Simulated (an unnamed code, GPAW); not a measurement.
## A script for BaBr₂ (GLLB-SC)

These are simulated results from GPAW 26.7.0, not measurements. The cell was built from a prototype and was relaxed with r2SCAN+rVV10 in plane waves (unnamed code). Not every such cell is a known phase. All runs are without spin polarisation.

It is hexagonal, P6_3/mmc (No. 194); conventional cell a = 4.676 Å, c = 12.622 Å, 39.84 Å³ an atom. Ba is surrounded by 6 Br at 3.24 Å; Br is surrounded by 3 Ba at 3.24 Å.

GLLB-SC is a model potential. Its fundamental gap is the Kohn-Sham gap plus a derivative discontinuity, which the script evaluates at the band edges among the listed k points. Its total energy isn't variational and serves nothing here.

Input script:

```python
import json
from ase import Atoms
from gpaw import GPAW, PW, FermiDirac

atoms = Atoms(['Ba', 'Ba', 'Br', 'Br', 'Br', 'Br'],
              cell=[[4.67632965, 0.0, 0.0], [-2.33816482, 4.04982027, 0.0], [0.0, 0.0, 12.62234601]],
              scaled_positions=[[0.333333333, 0.666666667, 0.25], [0.666666667, 0.333333333, 0.75], [0.666666667, 0.333333333, 0.392593612], [0.666666667, 0.333333333, 0.107406388], [0.333333333, 0.666666667, 0.892593612], [0.333333333, 0.666666667, 0.607406388]],
              pbc=True)
calc = GPAW(mode=PW(400), xc='GLLBSC', kpts={'size': (6, 6, 2), 'gamma': True},
            occupations=FermiDirac(0.02), maxiter=100, legacy_gpaw=True, txt='gpaw.txt')
atoms.calc = calc
res = {'energy': atoms.get_potential_energy(force_consistent=True)}
res['electrons'] = calc.get_number_of_electrons()
res['k'] = calc.get_ibz_k_points().tolist()
res['levels'] = [calc.get_eigenvalues(kpt=i).tolist() for i in range(len(res['k']))]
points = [[0.0, 0.0, 0.0], [0.5, 0.0, 0.0], [0.333333, 0.333333, 0.0], [0.0, 0.0, 0.5], [0.5, 0.0, 0.5], [0.333333, 0.333333, 0.5]]
bands = calc.fixed_density(kpts=points, symmetry='off', nbands=round(res['electrons']) // 2 + 6, convergence={'bands': -2}, txt='bands.txt')
res['points'] = [bands.get_eigenvalues(kpt=i).tolist() for i in range(len(points))]
homo, lumo = bands.get_homo_lumo()
potential = calc.hamiltonian.xc.response.calculate_discontinuity_potential(homo, lumo)
res['discontinuity'] = bands.hamiltonian.xc.response.calculate_discontinuity(potential)
json.dump(res, open('results.json', 'w'))
print('free energy (eV):', round(res['energy'], 5))
```

Command: `python run.py`.

The log gpaw.txt, trimmed of paths, versions and times, then the last line on the terminal. An iter line gives the energy in eV and the logarithms of the changes of orbitals (plane waves alone) and density (c: converged):

```
___ ___ ___ _ _ _
 |   |   |_  | | | |

 | | | | | . | | | |

 |__ |  _|___|_____|  26.7.0
 |___|_|

Input parameters:
  kpts: {gamma: True,
         size: (6, 6, 2)}
  maxiter: 100
  mode: {ecut: 400.0,
         name: pw}
  occupations: {fixmagmom: False,
                name: fermi-dirac,
                width: 0.02}
  xc: GLLBSC

System changes: positions, numbers, cell, pbc, initial_charges, initial_magmoms

Initialize ...

species:
  Ba:
    name:    Barium
    Z:       56.0
    valence: 10
    core:    46
    charge:  0.0  # [|e|]
    compensation charges:
      type: gauss
      rc: 0.37  # [Å]
      lmax: 2
    cutoffs:
      filter: 2.06  # [Å]
      core: 2.33  # [Å]
    projectors
    | kind |    occ | energy [eV] | rcut [Å] |

    |------|--------|-------------|----------|

    |   5s |  2.000 |     -33.195 |    1.164 |

    |   6s |  2.000 |      -4.543 |    1.164 |

    |   5p |  6.000 |     -18.426 |    1.164 |

    |    p |        |       0.000 |    1.164 |

    |    d |        |       0.000 |    1.164 |

    |    d |        |      27.211 |    1.164 |

    Using partial waves for Ba as LCAO basis

  Br:
    name:    Bromine
    Z:       35.0
    valence: 7
    core:    28
    charge:  0.0  # [|e|]
    compensation charges:
      type: gauss
      rc: 0.35  # [Å]
      lmax: 2
    cutoffs:
      filter: 1.98  # [Å]
      core: 2.38  # [Å]
    projectors
    | kind |    occ | energy [eV] | rcut [Å] |

    |------|--------|-------------|----------|

    |   4s |  2.000 |     -23.401 |    1.111 |

    |   4p |  5.000 |     -11.410 |    1.111 |

    |    s |        |       3.810 |    1.111 |

    |    p |        |      15.801 |    1.111 |

    |    d |        |       0.000 |    1.111 |

    Using partial waves for Br as LCAO basis

Reference energy: -725800.469496  # eV

Spin-paired calculation

Convergence criteria:
 Maximum [total energy] change in last 3 cyles: 0.0005 eV / valence electron
 Maximum integral of absolute [dens]ity change: 0.0001 electrons / valence electron
 Maximum integral of absolute [eigenst]ate change: 4e-08 eV^2 / valence electron
 Maximum number of scf [iter]ations: 100
 (Square brackets indicate name in SCF output, whereas a 'c' in
 the SCF output indicates the quantity has converged.)

Symmetries present (total): 4

  ( 1  1  0)  ( 1  0  0)  (-1  0  0)  (-1 -1  0)
  ( 0 -1  0)  ( 0  1  0)  ( 0 -1  0)  ( 0  1  0)
  ( 0  0  1)  ( 0  0  1)  ( 0  0 -1)  ( 0  0 -1)

72 k-points: 6 x 6 x 2 Monkhorst-Pack grid + [1/12,1/12,1/4]
26 k-points in the irreducible part of the Brillouin zone
       k-points in crystal coordinates                weights
   0:     0.00000000    0.00000000    0.00000000          1/72
   1:     0.00000000    0.00000000    0.50000000          1/72
   2:     0.16666667   -0.33333333    0.00000000          2/72
   3:     0.16666667   -0.33333333    0.50000000          2/72
   4:     0.16666667   -0.16666667    0.00000000          4/72
   5:     0.16666667   -0.16666667    0.50000000          4/72
   6:     0.16666667    0.00000000    0.00000000          2/72
   7:     0.16666667    0.00000000    0.50000000          2/72
   8:     0.33333333   -0.33333333    0.00000000          4/72
   9:     0.33333333   -0.33333333    0.50000000          4/72
          ...
  25:     0.50000000    0.50000000    0.50000000          2/72

Wave functions: Plane wave expansion
  Cutoff energy: 400.000 eV
  Number of coefficients (min, max): 4308, 4379
  Pulay-stress correction: 0.000000 eV/Ang^3 (de/decut=0.000000)
  Using FFTW library
  ScaLapack parameters: grid=1x1, blocksize=None
  Wavefunction extrapolation:
    Improved wavefunction reuse through dual PAW basis

Occupation numbers: Fermi-Dirac:
  width: 0.0200  # eV

Eigensolver
   Davidson(niter=2)

Densities:
  Coarse grid: 24*24*60 grid
  Fine grid: 48*48*120 grid
  Total Charge: 0.000000

Density mixing:
  Method: separate
  Backend: msr1
  Linear mixing parameter: 0.05
  old densities: 10
  Width of damping distribution: 1.1
  Damping of long wavelength oscillations: 20

Hamiltonian:
  XC and Coulomb potentials evaluated on a 48*48*120 grid
  Using the GLLBSC Exchange-Correlation functional
  External potential:
    NoExternalPotential

XC parameters: GLLBSC functional being used consists of
  -----------------------------------------------------------------------
  | Weight | Module     | Description                                   |

  -----------------------------------------------------------------------
  |  1.000 | SCREENING  | GGA_X_PBE_SOL with 2 nearest neighbor stencil |

  |  1.000 | RESPONSE   | eps=0.0500 eV                                 |

  |  1.000 | XC         | GGA_C_PBE_SOL with 2 nearest neighbor stencil |

  -----------------------------------------------------------------------

Total number of cores used: 1

Number of atoms: 6
Number of atomic orbitals: 26
Number of bands in calculation: 26
Number of valence electrons: 48
Bands to converge: occupied

... initialized

Initializing position-dependent things.

Density initialized from atomic densities
Creating initial wave functions:
  26 bands from LCAO basis set
Positions:
   0 Ba     0.000000    2.699880    3.155587    ( 0.0000,  0.0000,  0.0000)
   1 Ba     2.338165    1.349940    9.466760    ( 0.0000,  0.0000,  0.0000)
   2 Br     2.338165    1.349940    4.955452    ( 0.0000,  0.0000,  0.0000)
   3 Br     2.338165    1.349940    1.355721    ( 0.0000,  0.0000,  0.0000)
   4 Br     0.000000    2.699880   11.266625    ( 0.0000,  0.0000,  0.0000)
   5 Br     0.000000    2.699880    7.666894    ( 0.0000,  0.0000,  0.0000)

Unit cell:
           periodic     x           y           z      points  spacing
  1. axis:    yes    4.676330    0.000000    0.000000    24     0.1687
  2. axis:    yes   -2.338165    4.049820    0.000000    24     0.1687
  3. axis:    yes    0.000000    0.000000   12.622346    60     0.2104

  Lengths:   4.676330   4.676330  12.622346
  Angles:   90.000000  90.000000 120.000000

Effective grid spacing dv^(1/3) = 0.1905

iter:   1   -27.117932
iter:   2   -26.675493   -1.16  -1.15
iter:   3   -28.584413   -0.95  -1.13
iter:   4   -24.914595   -1.48  -1.05
iter:   5   -24.774957   -2.87  -1.21
iter:   6   -24.232688   -2.74  -1.19
iter:   7   -23.995123   -2.77  -1.28
iter:   8   -23.813381   -2.57  -1.50
iter:   9   -23.744356   -3.49  -2.34
iter:  10   -23.741771   -4.73  -2.51
iter:  11   -23.764276c  -4.99  -2.83
iter:  12   -23.760873c  -5.80  -3.54
iter:  13   -23.759422c  -6.71  -3.67
iter:  14   -23.759822c  -8.27c -4.33c

Converged after 14 iterations.

Energy contributions relative to reference atoms: (reference = -725800.469496)

Kinetic:        +98.565820
Potential:      -88.716474
External:        +0.000000
XC:             -33.350973
Entropy (-ST):   +0.000000
Local:           -0.258196
SIC:             +0.000000
--------------------------
Free energy:    -23.759822
Extrapolated:   -23.759822

GLLBSC response reference energy: 0.36923 eV (from HOMO)

Showing only first 2 kpts
 Kpt  Band  Eigenvalues  Occupancy
  0    22     -0.58802    2.00000
  0    23      0.36905    2.00000
  0    24      5.03169    0.00000
  0    25      5.93831    0.00000

  1    22     -0.07959    2.00000
  1    23     -0.07959    2.00000
  1    24      5.45804    0.00000
  1    25      5.45804    0.00000

Fermi level: 3.14970

Gap: 4.663 eV
Transition (v -> c):
  (s=0, k=0, n=23, [0.00, 0.00, 0.00]) -> (s=0, k=0, n=24, [0.00, 0.00, 0.00])
No difference between direct/indirect transitions

free energy (eV): -23.75982
```

The gap in the log is over the mesh alone; results.json adds the listed points. GLLB-SC gives a gap of 6.55 eV (4.663 eV Kohn-Sham over the listed points plus 1.887 eV discontinuity). On the same cell, plane-wave PBE (unnamed code, 6×6×2 k points and the special points) gives a gap of 3.51 eV and r2SCAN a gap of 3.92 eV; on shared hosts these took about 8.7 and 20 core-seconds on the 6-atom cell. Spin-orbit coupling, left out in all these runs, can cut or reorder the gap by tenths of an eV, up to about 1 eV with Pb or Bi.

The runs are scalar-relativistic, without spin-orbit coupling.
